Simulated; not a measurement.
The calculation used an electronic-structure code, DFT PBE, scalar-relativistic, plane waves, PAW. Settings: cutoff 420 eV, Γ-centred meshes spaced at most about 0.3 Å⁻¹, and about 0.25 Å⁻¹ or finer for metals (2π included), Gaussian smearing. No spin polarisation.

Each guess is relaxed in cell and atoms at zero pressure, on a coarse mesh first where it starts far from rest and then on a converged one. The steps can't lower the symmetry of the start, but it can rise. Energies are static (0 K, no zero-point motion).

Two unrelaxed guesses for CsI₂:

A.

Space group P-6m2 (No. 187). a = 6.600 Å, b = 6.600 Å, c = 4.038 Å, α = 90.00°, β = 90.00°, γ = 120.00°
```json
{"atom": "Cs", "site": "1f", "symmetry": "-6m2", "x": "0.6667", "y": "0.3333", "z": "0.5000"}
{"atom": "I", "site": "1b", "symmetry": "-6m2", "x": "0.0000", "y": "0.0000", "z": "0.5000"}
{"atom": "I", "site": "1c", "symmetry": "-6m2", "x": "0.3333", "y": "0.6667", "z": "0.0000"}
```

B.

Space group P6mm (No. 183). a = 5.571 Å, b = 5.571 Å, c = 6.367 Å, α = 90.00°, β = 90.00°, γ = 120.00°
```json
{"atom": "Cs", "site": "1a", "symmetry": "6mm", "x": "0.0000", "y": "0.0000", "z": "0.9968"}
{"atom": "I", "site": "2b", "symmetry": "3m.", "x": "0.6667", "y": "0.3333", "z": "0.4876"}
```

Question: Which guess leads to the lower structure, and by how much?

Answer: B ends lower, by 66 meV/atom. A: P-6m2 at 50.8 Å³/atom → P-6m2 at 45.4 Å³/atom; B: P6mm at 57.1 Å³/atom → P6/mmm at 51.5 Å³/atom. Counting I atoms around Cs (those within 1.25 times the shortest such distance or 1.15 times the sum of covalent radii, 1.27 where that leaves under three; a plus sign parts nearer from farther groups), the end of A has Cs 3+6 and the end of B has Cs 12. End of A. Conventional cell: a = 6.681 Å, c = 3.523 Å. Cs is surrounded by 2 Cs at 3.52 Å, 3 I at 3.86 Å and 6 I at 4.24 Å; I on its first site has 2 I at 3.52 Å, 3 Cs at 3.86 Å and 6 I at 4.24 Å; around I on its second site lie 2 I at 3.52 Å, 6 I at 4.24 Å and 6 Cs at 4.24 Å. End of B. Conventional cell: a = 6.032 Å, c = 4.901 Å. Cs is surrounded by 12 I at 4.26 Å and 2 Cs at 4.90 Å; I has 3 I at 3.48 Å and 6 Cs at 4.26 Å.

Ends held by symmetry can be saddle points. Neither end is the lowest form computed: that has space group I4/mmm (No. 139) and lies 5 meV/atom below the better end. These runs have no spin–orbit coupling, which can matter for I. In P6/mmm, P-6m2 an odd number of electrons in the primitive cell allows no gap without spin; a larger cell or a magnetic state could open one. A magnetic state wasn't ruled out in cells without spin, among them P6/mmm, P-6m2.

Some structure types and database cells were kept out of the candidates from the start, so a known form may be missing.
